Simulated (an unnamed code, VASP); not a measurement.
# Si27HC26 (H_C): VASP beside the unnamed code

Wanted: the spread between two codes on one cell, functional and k mesh. The cell is taken from a series of runs on this material, whose earlier steps may have relaxed, scaled, displaced or heated it; both programs get it as it stands.

Calculated with the unnamed code; plane waves, with VASP 6.6.1 beside it; PBEsol and r2SCAN.

### 1. The starting structure

The cell holds 54 atoms: 27 Si, 26 C and 1 H. Cell: a = 9.242 Å, b = 9.242 Å, c = 9.242 Å, α = 60.0°, β = 60.0°, γ = 60.0°. It derives from SiC (SiC (F-43m)). Nearest the centre at fractional (0.417, 0.417, 0.417): H54 at 1.05 Å, Si23 at 1.79 Å, Si17 at 1.79 Å, Si14 at 1.89 Å, Si15 at 1.93 Å, C46 at 3.07 Å, C35 at 3.07 Å, C41 at 3.09 Å. The cell carries charge −1.

Coordinates:

```xyz
54
Lattice="0.0000 6.5349 6.5349 6.5349 0.0000 6.5349 6.5349 6.5349 0.0000" Properties=species:S:1:pos:R:3 pbc="T T T"
Si    6.5385    6.5360    0.0239
Si    2.1814    2.1792    0.0079
Si    4.3562    4.3537    0.0248
Si    2.1974    6.5333    8.7178
Si    4.3601    8.6995    8.7212
Si    6.5367    4.3516    2.2064
Si   10.8912    6.5350    4.3802
Si    6.5343    2.1875    4.3797
Si    8.7054    4.3551    4.3798
Si    6.5357    2.1949    8.7179
Si    8.7019    4.3578    8.7213
Si    4.3542    6.5341    2.2069
Si    8.7146    8.7122    4.3708
Si    4.3507    4.3473    4.3731
Si    6.5603    6.5579    4.3281
Si   10.8911    8.7184    6.5624
Si    6.4544    4.4180    6.5163
Si    8.7021    6.5281    6.5615
Si    6.5375   10.8889    4.3803
Si    2.1899    6.5319    4.3796
Si    4.3574    8.7032    4.3796
Si    8.7210   10.8887    6.5623
Si    4.4196    6.4532    6.5167
Si    6.5307    8.6996    6.5614
Si   10.8860   10.8836    8.7381
Si    6.5386    6.5362    8.7346
Si    8.7116    8.7090    8.7414
C     1.0953    1.0930    1.1055
C     3.2662    3.2639    1.1076
C     5.4479    5.4453    1.1156
C     3.2702    1.0882    3.2858
C     5.4427    3.2444    3.2736
C     7.6570    5.4478    3.2646
C     5.4455    1.0906    5.4712
C     7.6209    3.2725    5.4643
C     9.8011    5.4454    5.4704
C     1.0906    3.2678    3.2858
C     3.2471    5.4400    3.2739
C     5.4504    7.6546    3.2648
C     3.2579    3.2554    5.4718
C     7.6285    7.6260    5.4653
C     5.4375    3.2661    7.6555
C     7.6187    5.4458    7.6506
C     9.7990    7.6211    7.6465
C     1.0930    5.4431    5.4712
C     3.2745    7.6188    5.4640
C     5.4478    9.7986    5.4705
C     3.2687    5.4352    7.6553
C     5.4482    7.6163    7.6505
C     7.6238    9.7965    7.6463
C     5.4457    5.4433    9.8285
C     7.6241    7.6217    9.8325
C     9.8006    9.7983    9.8328
H     5.4637    5.4633    4.3957
```

### 2. The unnamed code: single point, PBEsol

The unnamed code runs on its PAW soft_1 files.

With cell and atoms fixed, the geometry can't cause a difference; cores, projectors, grids and the points listed under the comparison can.

The input, input.yaml:

```yaml
crystal:
  checkpoint: "../qm1_M2.relax.run"
  host: checkpoint
total_charge: -1
basis:
  ecutwfc: 420
  xc_grid: 2
hamiltonian:
  xc: pbesol
  pseudopotentials: { kind: paw, paw: { folder: soft_1 }, xc_functional: pbe }
kpoints:
  mp_grid: { grid: [2, 2, 2], shift: [0.5, 0.5, 0.5] }
magnetization:
  spin_polarized: true
  initial_magnetization: 2
  spin_locking: { lock_magnetization: hard }
scf:
  occupations: { method: fermi_dirac, width: 0.01 }
  max_iter: 100
output:
  forces: true
  eigenvalues: true
  charged_corrections:
    epsilon: 7.06
    static_epsilon: 10.43
    defect_position: [0.416667, 0.416667, 0.416667]
  eigenstates: { localisation: true }
  populations: true
  efg: {}
checkpoint:
  write: "../qm1_M2.pbesol.run"
  compress: false
  write_wavefunctions: false
  write_every: 100000
```

Command:

```bash
> dft run input.yaml --threads 4 --pin off --max-ram 7536MiB --backend cpu --events-out ev --progress --plain --runs-dir out
```

Numbers of over 12 decimals in the logs are rounded to 6 here.

What it wrote:

```text
crystal.checkpoint: the structure is that of <dir>, a `relax` run, at its step 16: its result, under r2scan at a charge of -1 e; 54 atoms read, 0 with a starting moment; this deck's functional is pbesol; no density is read with it (checkpoint.read); crystal.structure_sha256 for this input is
Engine: dft, x86_64-unknown-linux-gnu
Pseudopotentials: kind: paw
Pseudopotential: Si, paw, valence charge 4, recommended cutoff 420 eV (normal), soft_1/Si.paw
Pseudopotential: C, paw, valence charge 4, recommended cutoff 420 eV (normal), soft_1/C.paw
Pseudopotential: H, paw, valence charge 1, recommended cutoff 420 eV (normal), soft_1/H.paw
Functional definition: PBEsol
  exchange = pbesol_x
  correlation = pbesol_c
Crystal: 54 atoms, lattice volume = 558.142 Å³
Basis set: ecut = 420 eV, 10969 PW (Γ), exchange–correlation on 128×128×128 points (8 copies of the dense FFT grid, shifted against one another)
Bands: 162, of which v1, the nominal top of the filled ones, is band 107 counted from 1 (106 counted from 0)
Symmetry: 1 space group operations
Space group: P1 (ITA 1), of the structure as read, at distance tolerance 8.2e-5 Å
Magnetic group: BNS 1.1 (UNI 1), of the structure as read, at distance tolerance 8.2e-5 Å
k-points: 4 of 8 (time reversal used)
Non-local potential: Si, projectors of the file, l = 0: 2, l = 1: 2, l = 2: 1
Non-local potential: C, projectors of the file, l = 0: 2, l = 1: 2, l = 2: 1
Non-local potential: H, projectors of the file, l = 0: 2, l = 1: 1
PAW form: soft (Blöchl's): semilocal exchange-correlation on the pseudo side does not see the compensation charge
PAW frozen core: Si, regenerated for the run's functional, and the local potential with it (the file was generated under x = pbe(κ = 0.804, μ = 0.219515), c = pbe(β = 0.066725))
PAW frozen core: C, regenerated for the run's functional, and the local potential with it (the file was generated under x = pbe(κ = 0.804, μ = 0.219515), c = pbe(β = 0.066725))
PAW one-centre angular grid: Si, 110 points (default); XC on 64 Gauss nodes
PAW one-centre angular grid: C, 110 points (default); XC on 64 Gauss nodes
PAW one-centre angular grid: H, 110 points (default); XC on 64 Gauss nodes
Initial density: superposition of atomic densities (chi_scale 0.1, normalization cell)
Starting moments: Σ|m| = 2 μB on 54 of 54 sites
Initial wavefunctions: pseudopotential atomic-orbital guess
Functional: x = pbesol(κ = 0.804, μ = 0.123457), c = pbesol(β = 0.046)
SCF iter   1: F=—  HF=-23251.641702 eV  |F-HF|=—  |Δ(HF+E_count)|=         —  Δρ=7.13e-2 (↑6.95e-2 ↓7.13e-2)  dr2=1.37e2  dr2_m=7.91e-2  M=2.000 μB ∫|m|=2.000 μB  β_m=0.30  ethr=3.10e-3  ⟨swp⟩=6.0  Hψ=5988  notcnv=0  defer=271
preconditioner: auto → Kerker (q_TF=auto, 2.325 Å⁻¹)  [metal: Δε(μ)=0.001 eV  Ē_g=12.702 eV  σ=0.010 eV  W_gap=0.01  n_scr=112 (ndim 8)  ℏωp=23.0 eV  f_vac=0.000  D(μ)=12.60/eV (n_scr^D=64)]
spin=Collinear: Kerker preconditioning applied to the charge; magnetization (m = ρ↑ − ρ↓) channel mixes plain (no charge-response kernel on spin).
SCF iter   2: F=—  HF=-23224.859615 eV  |F-HF|=—  |Δ(HF+E_count)|=    2.68e1  Δρ=4.44e-2 (↑4.30e-2 ↓4.44e-2)  dr2=5.22e1  dr2_m=3.98e-2  M=2.000 μB ∫|m|=2.000 μB  β_m=0.53  ethr=3.10e-3  ⟨swp⟩=3.0  Hψ=2430  notcnv=0  defer=390
SCF iter   3: F=—  HF=-23208.786040 eV  |F-HF|=—  |Δ(HF+E_count)|=    1.61e1  Δρ=1.03e-2 (↑1.01e-2 ↓1.03e-2)  dr2=1.55e0  dr2_m=2.46e-3  M=2.000 μB ∫|m|=2.012 μB  β_m=0.77  ethr=3.10e-3  ⟨swp⟩=3.5  Hψ=2465  notcnv=0  defer=390
SCF iter   4: F=—  HF=-23208.478787 eV  |F-HF|=—  |Δ(HF+E_count)|=   3.07e-1  Δρ=1.49e-3 (↑1.49e-3 ↓1.47e-3)  dr2=4.35e-2  dr2_m=6.83e-5  M=2.000 μB ∫|m|=2.019 μB  β_m=0.88  ethr=7.24e-4  ⟨swp⟩=2.0  Hψ=1544  notcnv=0  defer=390
preconditioner: auto → Resta (q_TF=auto, 2.325 Å⁻¹)  ε∞=4.8  [insulator: Δε(μ)=0.069 eV  Ē_g=11.856 eV  σ=0.010 eV  W_gap=0.50  n_scr=112 (ndim 8)  ℏωp=23.0 eV  f_vac=0.000  D(μ)=13.12/eV (n_scr^D=64)  ε∞_Penn≈4.8]
spin=Collinear: Resta preconditioning applied to the charge; magnetization (m = ρ↑ − ρ↓) channel mixes plain (no charge-response kernel on spin).
SCF iter   5: F=—  HF=-23208.485460 eV  |F-HF|=—  |Δ(HF+E_count)|=   6.67e-3  Δρ=3.75e-4 (↑3.54e-4 ↓3.75e-4)  dr2=1.67e-3  dr2_m=1.38e-5  M=2.000 μB ∫|m|=2.017 μB  β_m=0.94  ethr=2.03e-5  ⟨swp⟩=2.1  Hψ=1605  notcnv=0  defer=390
SCF iter   6: F=—  HF=-23208.486222 eV  |F-HF|=—  |Δ(HF+E_count)|=   7.61e-4  Δρ=9.99e-5 (↑9.99e-5 ↓9.88e-5)  dr2=3.25e-4  dr2_m=2.23e-7  M=2.000 μB ∫|m|=2.016 μB  β_m=0.85  ethr=7.80e-7  ⟨swp⟩=2.0  Hψ=1788  notcnv=0  defer=390
SCF iter   7: F=—  HF=-23208.486153 eV  |F-HF|=—  |Δ(HF+E_count)|=   6.85e-5  Δρ=2.46e-5 (↑2.19e-5 ↓2.46e-5)  dr2=1.42e-5  dr2_m=5.74e-8  M=2.000 μB ∫|m|=2.016 μB  β_m=0.82  ethr=1.52e-7  ⟨swp⟩=2.0  Hψ=1698  notcnv=0  defer=390
[...]
atom  54  C  V_zz =    +0.093360   η = 0.2526   by run symmetry: allowed
            electrostatic potential = -418.296702 V   contact ρ = 860.743144 e/Å³   contact ρ_s (e/Å³): all electrons +0.091685, valence +0.089735
--- Charged-cell corrections in eV (Makov–Payne, q = -1.000 e, ε = 7.060 of the electrons, 10.430 with the ions) ---
  F (periodic)     = -23208.486435  (uncorrected; the corrections below are reported, never added to it)
  E_corr1          = +0.357746  (monopole, q²α_M/2εL)
  F Makov-Payne    = n/a  (the rows are of the electrons' constant alone; dft place-levels tells what screens the charge)
  no potential alignment in this run, which stands beside a crystal: run the host's input off dft write-host-input, and read the two finished runs by dft place-levels (neither reads a slab, a wire or a sheet, whose cell leaves a vacuum)
--- Band table (eV; the first three rows and the last of 8) ---
  k-point 0 ↑: bands = [... 103 lower, 9.0232, 9.0585, 9.5891, 10.7810, 11.4331, 11.5827, 11.6700, 11.7383, ... 51 higher]
  k-point 1 ↑: bands = [... 103 lower, 8.6488, 8.9339, 9.1221, 10.4877, 11.1235, 11.2198, 12.3542, 12.3678, ... 51 higher]
  k-point 2 ↑: bands = [... 103 lower, 8.7255, 8.9218, 9.5818, 10.4602, 10.8115, 11.1571, 12.1756, 12.3682, ... 51 higher]
  k-point 3 ↓: bands = [... 103 lower, 8.7564, 8.9538, 9.7644, 10.9210, 11.0848, 11.4555, 12.3074, 12.4682, ... 51 higher]
--- Löwdin populations: 54 sites ---
  site symbol       q [e]    m [muB]
     0     Si      3.0323     0.0143
     1      C      4.9215     0.0059
     2     Si      3.0350     0.0416
     3      C      4.9213     0.0063
     4     Si      3.0322     0.0140
     5      C      4.9184     0.0055
     6     Si      3.0214     0.0218
     7      C      4.9234     0.0054
     8     Si      3.0235     0.0270
     9      C      4.9123     0.0327
    10     Si      3.0299     0.0116
    11      C      4.9152     0.0279
    12     Si      3.0309     0.0135
    13      C      4.9197     0.0043
    14     Si      3.0297     0.0142
    15      C      4.8901     0.0158
    16     Si      3.0279     0.0144
    17      C      4.9197     0.0042
    18     Si      3.0213     0.0218
    19      C      4.9233     0.0054
    20     Si      3.0236     0.0269
    21      C      4.9122     0.0326
    22     Si      3.0300     0.0116
    23      C      4.9152     0.0279
[...]
46     Si      3.0293     0.0137
    47      C      4.9188     0.0054
    48     Si      3.0249     0.0125
    49      C      4.9190     0.0045
    50     Si      3.0279     0.0109
    51      C      4.9231     0.0067
    52     Si      3.0342     0.0135
    53      C      4.9242     0.0077
  spilling = 0.010213 (of n_electrons = 214.000000)
```

Wall time 53 s (4 threads of Intel Xeon Platinum 8259CL at 2.50GHz (Skylake/Cascade Lake), shared host); peak memory 2.1 GiB.

### 3. VASP: single point, PBEsol

The same cell, functional, mesh and smearing now go to VASP, with its own data sets.

Lines of VASP's logs that name or quote its potential files are left out.

The input, INCAR:

```
SYSTEM = Si27HC26
PREC = Accurate
ENCUT = 520
EDIFF = 1E-06
NELM = 200
ISMEAR = -1
SIGMA = 0.01
LREAL = Auto
ALGO = Normal
GGA = PS
NELECT = 214
NBANDS = 144
ISPIN = 2
MAGMOM = 0 0.01 0 0.01 0.01 0 0 0 0 0.01 0.01 0 0.01 0.04 0.03 0 0.04 0 0 0 0 0 0.04 0 0 0 0 0 0 0 0 0.02 0.02 0 0.01 0 0 0.02 0.02 0.04 0.04 0.02 0.02 0 0 0.01 0 0.02 0.02 0 0 0 0 0.02
LORBIT = 11
LWAVE = .FALSE.
LCHARG = .FALSE.
ISIF = 2
ISYM = 0
NUPDOWN = 2
LASPH = .TRUE.
GGA_COMPAT = .FALSE.
KPAR = 4
```

The input, POSCAR:

```
Si27HC26
1.0
    0.0000000000      6.5348887282      6.5348887282
    6.5348887282      0.0000000000      6.5348887282
    6.5348887282      6.5348887282      0.0000000000
Si C H
27 26 1
Direct
    0.0016407751      0.0020237079      0.9985253084
    0.0004371184      0.0007699945      0.3330324179
    0.0017087743      0.0020849327      0.6645217056
    0.9987708734      0.3352662600      0.0009926527
    0.9993006142      0.3352668339      0.3319374609
    0.0016314281      0.3360073787      0.6642736001
    0.0018359738      0.6684450452      0.9981847464
    0.0025248682      0.6676854378      0.3322176544
    0.0022568213      0.6679558127      0.6641848229
    0.3349029659      0.9991507667      0.0009765847
    0.3349085813      0.9996694573      0.3319439964
    0.3356461188      0.0020582219      0.6642349634
    0.3342337356      0.3346090069      0.9989454572
    0.3343424539      0.3348539856      0.3309058121
    0.3309686167      0.3313397224      0.6725524767
    0.3358669557      0.6683505611      0.9982602909
    0.3427722945      0.6543872348      0.3332894983
    0.3356987118      0.6683763670      0.6632649009
    0.6680820358      0.0022094830      0.9981835409
    0.6673059639      0.0028821125      0.3322334109
    0.6675983768      0.0025879944      0.6642055684
    0.6679532952      0.3362470413      0.9982805700
    0.6542058714      0.3430102727      0.3332971805
    0.6679772683      0.3360806045      0.6632774517
    0.6683932882      0.6687532651      0.9970674108
    0.6681199969      0.6684917596      0.3320808324
    0.6686265831      0.6690192090      0.6640716292
    0.0844074493      0.0847658904      0.0828477912
    0.0845686774      0.0849274638      0.4148897345
    0.0851588831      0.0855495106      0.7481144821
    0.0844540974      0.4183484960      0.0820725471
    0.0822700969      0.4186683311      0.4141988656
    0.0807504975      0.4188082384      0.7528991168
    0.0854085235      0.7518213889      0.0814750361
    0.0853733326      0.7508011588      0.4153927663
    0.0852944963      0.7518180939      0.7479878780
    0.4179850470      0.0848173612      0.0820733983
    0.4182768409      0.0827100608      0.4141763300
    0.4184461676      0.0811441614      0.7528990694
    0.4184665692      0.4188509101      0.0796955405
    0.4179753314      0.4183569667      0.7489893998
    0.4196087356      0.7518773129      0.0801893020
    0.4191150266      0.7516181684      0.4142342404
    0.4184131871      0.7516936233      0.7478009724
    0.7514531085      0.0857816667      0.0814799679
    0.7504555935      0.0856723577      0.4154083682
    0.7514526434      0.0856671291      0.7479824103
    0.7514883490      0.4199628003      0.0802309645
    0.7512454646      0.4194782263      0.4142371412
    0.7512769984      0.4187980367      0.7478252496
    0.7518207470      0.7521882382      0.0811462581
    0.7521170671      0.7524920096      0.4141918552
    0.7521577694      0.7525103528      0.7472316342
    0.3362949010      0.3363510467      0.4997326593
```

The input, KPOINTS:

```
Points of the shifted mesh
8
Reciprocal
 0.2500000000  0.2500000000  0.2500000000 1
 0.2500000000  0.2500000000  0.7500000000 1
 0.2500000000  0.7500000000  0.2500000000 1
 0.2500000000  0.7500000000  0.7500000000 1
 0.7500000000  0.2500000000  0.2500000000 1
 0.7500000000  0.2500000000  0.7500000000 1
 0.7500000000  0.7500000000  0.2500000000 1
 0.7500000000  0.7500000000  0.7500000000 1
```

The projector-augmented-wave data sets are Si, C and H (PBE family, release 64).

Command:

```bash
> mpirun -np 8 vasp_std
```

What it wrote:

```text
[banner, memory and clock lines left out]
running    8 mpi-ranks, on    1 nodes
[...]
|                                                                             |
|           W    W    AA    RRRRR   N    N  II  N    N   GGGG   !!!           |
|           W    W   A  A   R    R  NN   N  II  NN   N  G    G  !!!           |
|           W    W  A    A  R    R  N N  N  II  N N  N  G       !!!           |
|           W WW W  AAAAAA  RRRRR   N  N N  II  N  N N  G  GGG   !            |
|           WW  WW  A    A  R   R   N   NN  II  N   NN  G    G                |
|           W    W  A    A  R    R  N    N  II  N    N   GGGG   !!!           |
|                                                                             |
|     For optimal performance we recommend to set                             |
|       NCORE = 2 up to number-of-cores-per-socket                            |
|     NCORE specifies how many cores store one orbital (NPAR=cpu/NCORE).      |
|     This setting can greatly improve the performance of VASP for DFT.       |
[...]
DAV:   5    -0.456104599438E+03   -0.41778E-01   -0.41721E-01  5520   0.150E+00BRMIX: very serious problems
 the old and the new charge density differ
 old charge density:   213.00000 new  214.00000
BRMIX: very serious problems
 the old and the new charge density differ
 old charge density:   213.00000 new  214.00000
BRMIX: very serious problems
 the old and the new charge density differ
 old charge density:   213.00000 new  214.00000
BRMIX: very serious problems
 the old and the new charge density differ
 old charge density:   213.00000 new  214.00000
    0.447E+01
DAV:   6    -0.410865532208E+03    0.45239E+02   -0.14725E+02  5360   0.225E+01    0.203E+01
DAV:   7    -0.409468824644E+03    0.13967E+01   -0.13455E+01  5752   0.712E+00    0.872E+00
DAV:   8    -0.409129031572E+03    0.33979E+00   -0.88836E-01  5200   0.204E+00    0.286E+00
DAV:   9    -0.409096146273E+03    0.32885E-01   -0.90137E-02  5392   0.733E-01    0.972E-01
[...]
DAV:  13    -0.409096468906E+03    0.76096E-07   -0.11588E-04  5376   0.272E-02    0.297E-02
DAV:  14    -0.409096470906E+03   -0.20002E-05   -0.20002E-05  5304   0.117E-02    0.102E-02
DAV:  15    -0.409096471148E+03   -0.24190E-06   -0.37036E-06  4480   0.504E-03
   1 F= -.40909647E+03 E0= -.40909453E+03  d E =-.387336E-02  mag=     2.0001
```

Hardware: 8 MPI ranks of Intel Xeon 6975P-C (Granite Rapids), shared host.

From OUTCAR (step 3):

```text
  FREE ENERGIE OF THE ION-ELECTRON SYSTEM (eV)
  ---------------------------------------------------
  free  energy   TOTEN  =      -409.0964711481 eV

  energy  without entropy=     -409.0925977836  energy(sigma->0) =     -409.09453447

 magnetization (x)
# of ion       s       p       d       tot
------------------------------------------
    1        0.000   0.003   0.000   0.003
    2        0.005   0.010   0.000   0.015
    3        0.000   0.003   0.000   0.003
    4        0.002   0.006   0.000   0.008
    5        0.003   0.008   0.000   0.011
    6       -0.000   0.002   0.000   0.002
    7        0.000   0.003   0.000   0.003
    8        0.001   0.002   0.000   0.003
    9        0.001   0.003   0.000   0.004
   10        0.002   0.006   0.000   0.008
   11        0.003   0.008   0.000   0.011
   12       -0.000   0.002   0.000   0.002
   13        0.005   0.013   0.000   0.019
[...]
--------------------------------------------------
tot          0.202   0.517   0.000   0.719
```

The cell is charged against a uniform background.

The run ends at a pressure of 3.96 GPa, with forces up to 0.79 eV/Å.

### 4. Differences

Known differences besides the potentials themselves: VASP starts from the moments at which the unnamed code ended; the cutoff is 420 eV in the unnamed code and 520 eV in VASP (PREC = Accurate, projectors in real space); the unnamed code makes its cores anew for this functional, VASP keeps those of its PBE data sets; site moments are counted in spheres of each program's own size. Total energies have different zeros and are not compared.

The two programs side by side:

| quantity | unnamed code | VASP | difference |
| --- | --- | --- | --- |
| total moment, fixed by the input (μB) | 2.00 | 2.00 | 0.00 |
| moment on Si14 (μB) | 0.04 | 0.13 | -0.09 |
| moment on Si15 (μB) | 0.03 | 0.11 | -0.08 |
| moment on Si23 (μB) | 0.04 | 0.06 | -0.02 |
| moment on Si17 (μB) | 0.04 | 0.06 | -0.02 |

Forces on 7 of the 54 atoms, those with the largest forces and the largest differences (eV/Å; atoms numbered as in POSCAR):

| atom | unnamed code x, y, z | VASP x, y, z |
| --- | --- | --- |
| Si2 | -0.017, -0.015, 0.498 | -0.018, -0.015, 0.499 |
| Si14 | -0.495, -0.489, -0.386 | -0.489, -0.482, -0.381 |
| Si15 | 0.462, 0.462, -0.281 | 0.456, 0.456, -0.276 |
| Si17 | -0.040, 0.133, 0.656 | -0.045, 0.140, 0.647 |
| Si23 | 0.141, -0.046, 0.654 | 0.148, -0.051, 0.646 |
| C35 | -0.399, 0.343, -0.187 | -0.402, 0.338, -0.192 |
| C46 | 0.345, -0.397, -0.183 | 0.338, -0.400, -0.188 |

The forces differ by 2.9 meV/Å r.m.s., which is 1.9 % of the r.m.s. force of 0.155 eV/Å (both taken over all components). The cell carries a charge of -1 e against a uniform background, so its pressure also hangs on how the neutralising background is counted, and in a defect's cell a gap may be the spacing between its levels.

[end of part 1 of 2]

[Lines on the potential files, build, host, timing and source positions are cut from VASP's logs without a mark.]

[Logs are printed without paths, hosts, clocks, repeated set-up lines and the standing remarks that a program may print on its own settings, such as how far it seeks lower states.]

[Hosts, paths, dates, database ids (printed as entryN), source tags and the programs' standing remarks are cut or masked in the printed files.]

[VASP runs that did not converge can be left out without a line of their own.]
